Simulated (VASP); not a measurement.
# BAs in VASP: a series of runs

Runs on BAs. Level: PBE+D3(BJ). Tasks: single point.

Program: VASP 6.6.1. These are calculated values, not measurements. Logs are shortened: lines on timing, memory, paths and dates and some standing lists are left out, and cuts for length are marked.

**1. The structure**

The cell holds a slab with vacuum, 2 atoms: a = 3.375 Å, b = 3.375 Å, c = 28.000 Å, α = 90.00°, β = 90.00°, γ = 120.00°.

The cell was built by a generator and needn't be a form met in nature.

**2. Single point, PBE+D3(BJ)**

Contents of INCAR:

```
SYSTEM = BAs
PREC = Accurate ; ENCUT = 520
EDIFF = 1E-6 ; ISMEAR = 0
SIGMA = 0.02 ; LREAL = .False.
LASPH = .True. ; NELM = 80
ALGO = Normal ; ISIF = 2
LWAVE = .False. ; LCHARG = .False.
LDIPOL = .True. ; IDIPOL = 3
DIPOL = 0.5 0.5 0.500 ; GGA = PE
IVDW = 12 ; NBANDS = 11
```

Contents of KPOINTS:

```
Automatic mesh
0
Gamma
  9 9 1
  0 0 0
```

Contents of POSCAR:

```
BAs
1.0
    3.3752582386      0.0000000000      0.0000000000
   -1.6876291193      2.9230593790      0.0000000000
    0.0000000000      0.0000000000     28.0000000000
B As
1 1
Direct
    0.3333333333      0.6666666667      0.5000000000
    0.6666666667      0.3333333333      0.5000000000
```

Potentials or basis: VASP PAW PBE potentials, release 64 (B, As).

Started as:

```
$ cat potpaw_PBE.64/B/POTCAR potpaw_PBE.64/As/POTCAR > POTCAR
$ mpirun -np 1 vasp_std > vasp.out
```

OUTCAR:

```text
SYSTEM = BAs
   PREC = Accurate
   ENCUT = 520
   EDIFF = 1E-6
   ISMEAR = 0
   LREAL = .False.
   LASPH = .True.
   NELM = 80
   ISIF = 2
   GGA = PE
   IVDW = 12
 IVDW          = 12

 ion  position               nearest neighbor table
   1  0.333  0.667  0.500-   2 1.95   2 1.95   2 1.95
   2  0.667  0.333  0.500-   1 1.95   1 1.95   1 1.95

  LATTYP: Found a hexagonal cell.
 ALAT       =     3.3752582386
 C/A-ratio  =     8.2956615526

  Lattice vectors:

 A1 = (   3.3752582386,   0.0000000000,   0.0000000000)
 A2 = (  -1.6876291193,   2.9230593790,   0.0000000000)
 A3 = (   0.0000000000,   0.0000000000,  28.0000000000)

Analysis of symmetry for initial positions (statically):
=====================================================================
 Subroutine PRICEL returns:
 Original cell was already a primitive cell.

 Routine SETGRP: Setting up the symmetry group for a
 hexagonal supercell.

 Subroutine GETGRP returns: Found 12 space group operations
 (whereof 12 operations were pure point group operations)
 out of a pool of 24 trial point group operations.

The static configuration has the point symmetry D_3h.

Analysis of symmetry for dynamics (positions and initial velocities):
=====================================================================
 Subroutine PRICEL returns:
 Original cell was already a primitive cell.

 Routine SETGRP: Setting up the symmetry group for a
 hexagonal supercell.

 Subroutine GETGRP returns: Found 12 space group operations
 (whereof 12 operations were pure point group operations)
 out of a pool of 24 trial point group operations.

The dynamic configuration has the point symmetry D_3h.

 Subroutine INISYM returns: Found 12 space group operations
 (whereof 12 operations are pure point group operations),
 and found     1 'primitive' translations

----------------------------------------------------------------------------------------

                                     Primitive cell

  volume of cell :     276.2502

  direct lattice vectors                    reciprocal lattice vectors
     3.375258239  0.000000000  0.000000000     0.296273627  0.171053658  0.000000000
    -1.687629119  2.923059379  0.000000000     0.000000000  0.342107316  0.000000000
     0.000000000  0.000000000 28.000000000     0.000000000  0.000000000  0.035714286

  length of vectors
     3.375258239  3.375258239 28.000000000     0.342107316  0.342107316  0.035714286

  position of ions in fractional coordinates (direct lattice)
     0.333333333  0.666666667  0.500000000
     0.666666667  0.333333333  0.500000000

  ion indices of the primitive-cell ions
   primitive index   ion index
                 1           1
                 2           2

----------------------------------------------------------------------------------------

 KPOINTS: Automatic mesh

Automatic generation of k-mesh.
 Grid dimensions read from file:
 generate k-points for:    9    9    1

 Generating k-lattice:

  Cartesian coordinates                     Fractional coordinates (reciprocal lattice)
     0.032919292  0.019005962  0.000000000     0.111111111  0.000000000  0.000000000
     0.000000000  0.038011924  0.000000000     0.000000000  0.111111111  0.000000000
     0.000000000  0.000000000  0.035714286     0.000000000  0.000000000  1.000000000

  Length of vectors
     0.038011924  0.038011924  0.035714286

  Shift w.r.t. Gamma in fractional coordinates (k-lattice)
     0.000000000  0.000000000  0.000000000

 Subroutine IBZKPT returns following result:
 ===========================================

 Found     12 irreducible k-points:

 Following reciprocal coordinates:
            Coordinates               Weight
  0.000000  0.000000  0.000000      1.000000
  0.111111  0.000000  0.000000      6.000000
  0.222222 -0.000000  0.000000      6.000000
  0.333333  0.000000  0.000000      6.000000
  0.444444 -0.000000  0.000000      6.000000
  0.111111  0.111111  0.000000      6.000000
  0.222222  0.111111  0.000000     12.000000
  0.333333  0.111111  0.000000     12.000000
  0.444444  0.111111  0.000000      6.000000
  0.222222  0.222222  0.000000      6.000000
  0.333333  0.222222  0.000000     12.000000
  0.333333  0.333333  0.000000      2.000000
   k-points           NKPTS =     12   k-points in BZ     NKDIM =     12   number of bands    NBANDS=     11
   number of dos      NEDOS =    301   number of ions     NIONS =      2
   total plane-waves  NPLWV = 164640
   dimension x,y,z NGX =    28 NGY =   28 NGZ =  210
   dimension x,y,z NGXF=    56 NGYF=   56 NGZF=  420
   ions per type =               1   1
   NGX,Y,Z   is equivalent  to a cutoff of  13.79, 13.79, 12.47 a.u.
   NGXF,Y,Z  is equivalent  to a cutoff of  27.58, 27.58, 24.94 a.u.
 SYSTEM =  BAs
   PREC   = accura    normal or accurate (medium, high low for compatibility)
   ISTART =      0    job   : 0-new  1-cont  2-samecut
   ICHARG =      2    charge: 1-file 2-atom 10-const
   ISPIN  =      1    spin polarized calculation?
   LNONCOLLINEAR =      F non collinear calculations
   LSORBIT =      F    spin-orbit coupling
   LASPH  =      T    aspherical Exc in radial PAW
   ENCUT  =  520.0 eV  38.22 Ry    6.18 a.u.   6.28  6.28 52.06*2*pi/ulx,y,z
   NELM   =     80;   NELMIN=  2; NELMDL= -5     # of ELM steps
   EDIFF  = 0.1E-05   stopping-criterion for ELM
   LREAL  =      F    real-space projection
   EDIFFG = 0.1E-04   stopping-criterion for IOM
   NSW    =      0    number of steps for IOM
   IBRION =     -1    ionic relax: 0-MD 1-quasi-New 2-CG
   NFREE  =      0    steps in history (QN), initial steepest desc. (CG)
   ISIF   =      2    stress and relaxation
   ISYM   =      2    0-nonsym 1-usesym 2-fastsym
   POTIM  = 0.5000    time-step for ionic-motion
   TEBEG  =    0.0;   TEEND  =   0.0 temperature during run
   PSTRESS=    0.0 pullay stress
   NELECT =       8.0000    total number of electrons
   NUPDOWN=      -1.0000    fix difference up-down
   EMIN   =  10.00;   EMAX   =-10.00  energy-range for DOS
   EFERMI =   0.00;   METHOD = LEGACY
   ISMEAR =     0;   SIGMA  =   0.02  broadening in eV -4-tet -1-fermi 0-gaus
   EFERMI_NEDOS =   21; number of points for ismear=-14 and -15
   IALGO  =     38    algorithm
   IMIX   =      4    mixing-type and parameters
     AMIX     =   0.40;   BMIX     =  1.00
     AMIX_MAG =   1.60;   BMIX_MAG =  1.00
  volume/ion in A,a.u.               =     138.13       932.11
  Fermi-wavevector in a.u.,A,eV,Ry     =   0.502733  0.950027  3.438741  0.252740
  Thomas-Fermi vector in A             =   1.511898
   LORBIT       =      0    0 simple, 1 ext, 2 COOP (PROOUT), +10 PAW based schemes
   GGA     = PE    functional components
   LHFCALC =     F    Hartree Fock is set to
   AEXX    =    0.0000 exact exchange contribution
   IVDW    =    12    specifies the selected vdW correction
   LEPSILON=     F    determine dielectric tensor
   LRPA    =     F    only Hartree local field effects (RPA)
 non-spin polarized calculation
 Gauss-broadening in eV      SIGMA  =   0.02
  energy-cutoff  :      520.00
  volume of cell :      276.25
 maximum number of plane-waves:      7473
 NGX is ok and might be reduce to    28
   NGX = 13   NGY = 13   NGZ =105

 dipolmoment           0.000000      0.000000      0.000000 electrons x Angstroem

 number of electron       8.0000000 magnetization

 dipolmoment           0.000000      0.000000     -0.000000 electrons x Angstroem

 Free energy of the ion-electron system (eV)
  ---------------------------------------------------
  ext. energy  EPLUGINS =         0.00000000
  ---------------------------------------------------
  free energy    TOTEN  =       -10.64031580 eV

  energy without entropy =      -10.64031580  energy(sigma->0) =      -10.64031580

 E-fermi :  -3.6821     XC(G=0):  -1.5649

 val. band max:       -3.8348005887   @ k =   0.3333   0.3333   0.0000
 cond. band min:      -3.0949021292   @ k =   0.3333   0.3333   0.0000
 fundamental gap:      0.7398984595
 Fermi energy:        -3.6820953825

 k-point     1 :       0.0000    0.0000    0.0000
  band No.  band energies     occupation
      1     -17.6938      2.00000
      2      -7.7935      2.00000
      3      -5.3608      2.00000
      4      -5.3608      2.00000
      5      -0.2339      0.00000
      6       0.0487      0.00000
      7       0.7815      0.00000
      8       1.0022      0.00000
      9       1.0022      0.00000
     10       1.0689      0.00000
     11       1.6992      0.00000

 k-point     2 :       0.1111    0.0000    0.0000
  band No.  band energies     occupation
      1     -17.5221      2.00000
      2      -7.5992      2.00000
      3      -6.4106      2.00000
      4      -5.7181      2.00000
      5      -0.0332      0.00000
      6       0.1418      0.00000
      7       0.9913      0.00000
      8       1.2845      0.00000
      9       1.6055      0.00000
     10       1.6743      0.00000
     11       1.7342      0.00000

 k-point     3 :       0.2222   -0.0000    0.0000
  band No.  band energies     occupation
      1     -17.0186      2.00000
      2      -8.4130      2.00000
      3      -7.0268      2.00000
      4      -6.4290      2.00000
      5      -0.4493      0.00000
      6       0.6346      0.00000
      7       1.2978      0.00000
      8       1.7065      0.00000
      9       1.9362      0.00000
     10       2.3374      0.00000
     11       2.5497      0.00000
[... 99 lines left out ...]
 k-point    11 :       0.3333    0.2222    0.0000
  band No.  band energies     occupation
      1     -15.0778      2.00000
      2     -11.6398      2.00000
      3      -9.2274      2.00000
      4      -4.5677      2.00000
      5      -2.3948      0.00000
      6       1.6792      0.00000
      7       3.0623      0.00000
      8       3.6166      0.00000
      9       4.6401      0.00000
     10       5.0363      0.00000
     11       5.1968      0.00000

 k-point    12 :       0.3333    0.3333    0.0000
  band No.  band energies     occupation
      1     -14.7676      2.00000
      2     -11.7541      2.00000
      3      -9.8569      2.00000
      4      -3.8348      2.00000
      5      -3.0949      0.00000
      6       2.5598      0.00000
      7       2.7984      0.00000
      8       4.6378      0.00000
      9       5.3276      0.00000
     10       5.6871      0.00000
     11       6.1171      0.00000

------------------------ aborting loop because EDIFF is reached ----------------------------------------

 vacuum level on the upper side and lower side of the slab       (xc-potential included)        -0.007        -0.007

 Edisp (eV)   -0.26231

 E8    (eV) :    -0.1114

  FORCE on cell =-STRESS in cart. coord.  units (eV):
  Direction    XX          YY          ZZ          XY          YZ          ZX
  --------------------------------------------------------------------------------------
  -------------------------------------------------------------------------------------
  Total       0.19667     0.19667    -0.00538     0.00000     0.00000     0.00000
  in kB       1.14064     1.14064    -0.03122     0.00000     0.00000     0.00000
  external pressure =        0.75 kB  Pullay stress =        0.00 kB

 VOLUME and BASIS-vectors are now :
 -----------------------------------------------------------------------------
  energy-cutoff  :      520.00
  volume of cell :      276.25
      direct lattice vectors                 reciprocal lattice vectors
     3.375258239  0.000000000  0.000000000     0.296273627  0.171053658  0.000000000
    -1.687629119  2.923059379  0.000000000     0.000000000  0.342107316  0.000000000
     0.000000000  0.000000000 28.000000000     0.000000000  0.000000000  0.035714286

 POSITION                                       TOTAL-FORCE (eV/Angst)
 -----------------------------------------------------------------------------------
     -0.00000      1.94871     14.00000         0.000000      0.000000      0.000000
      1.68763      0.97435     14.00000        -0.000000      0.000000      0.000000
 -----------------------------------------------------------------------------------
    total drift:                               -0.000000      0.000000      0.000000

  FREE ENERGIE OF THE ION-ELECTRON SYSTEM (eV)
  ---------------------------------------------------
  free  energy   TOTEN  =       -10.9026258713 eV

  energy  without entropy=      -10.9026258713  energy(sigma->0) =      -10.90262587

 vacuum level on the upper side and lower side of the slab         1.045         1.045
```

Run time: 53 s. Hardware: 1 thread of AMD EPYC 7R43 (Zen 3), shared host; peak memory 0.39 GiB.

Results:

- Free energy: -10.9026 eV
- Band gap on the k mesh: 0.74 eV, direct
- Dispersion energy per atom: -0.131 eV

**3. Single point, PBE+D3(BJ)**

Contents of INCAR:

```
PREC = Accurate
ENCUT = 520
EDIFF = 1E-6
ISMEAR = 0
SIGMA = 0.02
LREAL = F
LASPH = T
NELM = 80
ALGO = Normal
ISIF = 2
LWAVE = F
LCHARG = F
LDIPOL = T
IDIPOL = 3
DIPOL = 0.5 0.5 0.500
GGA = PE
IVDW = 12
NBANDS = 11
```

Contents of KPOINTS:

```
regular mesh
0
Gamma
  9 9 1
```

Contents of POSCAR:

```
BAs
1.0
    3.3763265085      0.0000000000      0.0000000000
   -1.6881632543      2.9239845278      0.0000000000
    0.0000000000      0.0000000000     28.0000000000
B As
1 1
Direct
    0.3333333333      0.6666666667      0.5000050884
    0.6666666667      0.3333333333      0.4999949116
```

Potentials or basis: VASP PAW PBE potentials, release 64 (B, As).

Started as:

```
$ cat potpaw_PBE.64/B/POTCAR potpaw_PBE.64/As/POTCAR > POTCAR
$ mpirun -np 1 vasp_std > vasp.out
```

Wall time 55 s (1 thread of AMD EPYC 7R43 (Zen 3), shared host); peak memory 0.38 GiB.

Results (log left out):

```
Free energy                : -10.9027 eV
Band gap on the k mesh     : 0.74 eV, direct
Dispersion energy per atom : -0.131 eV
```

Levels at points of the mesh, in eV from the valence-band top:
```tsv
k point	band 2	band 3	band 4	band 5	band 6	band 7
(0.00, 0.00, 0.00)	-3.95	-1.53	-1.53	3.60	3.87	4.62
```

**4. Single point, PBE+D3(BJ) (the lower layer alone in the bilayer's cell)**

Contents of INCAR:

```
SYSTEM = BAs
PREC     = Accurate       ! precision mode
ENCUT    = 520            ! plane-wave cutoff, eV
EDIFF    = 1E-6           ! SCF threshold, eV
ISMEAR   = 0              ! smearing method
SIGMA    = 0.05           ! smearing width, eV
LREAL    = .FALSE.        ! projectors in reciprocal space
LASPH    = .TRUE.         ! aspherical terms in the spheres
NELM     = 60             ! most SCF steps
ALGO     = Normal         ! electronic algorithm
ISIF     = 2              ! what is computed and relaxed
LWAVE    = .FALSE.        ! write WAVECAR
LCHARG   = .FALSE.        ! write CHGCAR
LDIPOL   = .TRUE.       
IDIPOL   = 3            
DIPOL    = 0.5 0.5 0.257
GGA      = PE             ! functional
IVDW     = 12             ! dispersion correction
NBANDS   = 11             ! bands
```

Contents of KPOINTS:

```
regular mesh
0
G
  9 9 1
  0 0 0
```

Contents of POSCAR:

```
BAs
1.0
    3.3752582386      0.0000000000      0.0000000000
   -1.6876291193      2.9230593790      0.0000000000
    0.0000000000      0.0000000000     17.5000000000
B As
1 1
Direct
    0.3333333333      0.6666666667      0.2571428571
    0.6666666667      0.3333333333      0.2571428571
```

Started as:

```
$ cat potpaw_PBE.64/B/POTCAR potpaw_PBE.64/As/POTCAR > POTCAR
$ mpirun -np 1 vasp_std > vasp.out
```

Wall time 35 s (1 thread of AMD EPYC 7R43 (Zen 3), shared host); peak memory 0.29 GiB.

The run converged. Its results:

```yaml
Free_energy: -10.9029 eV
Band_gap_on_the_k_mesh: 0.74 eV, direct
Dispersion_energy_per_atom: -0.131 eV
```

Levels at points of the mesh, in eV from the valence-band top:
```
           k point  band 2  band 3  band 4  band 5  band 6  band 7
(0.00, 0.00, 0.00)   -3.96   -1.53   -1.53    3.60    3.88    4.68
```

**5. Overview**

| cell | smearing | gap on the mesh (eV) |
| --- | --- | --- |
| P-6m2, 138.13 Å³/atom | gaussian 0.02 eV | 0.74 |
| P-6m2, 138.21 Å³/atom | gaussian 0.02 eV | 0.74 |
| the lower layer alone in the bilayer's cell | gaussian 0.05 eV | 0.74 |

Alike in all rows: task single point; level PBE+D3(BJ); potentials or basis VASP PAW PBE potentials, release 64 (B, As); no spin polarisation; k mesh 9 × 9 × 1; cutoff (eV) 520.

Absolute energies hang on the potentials; compare differences alone.
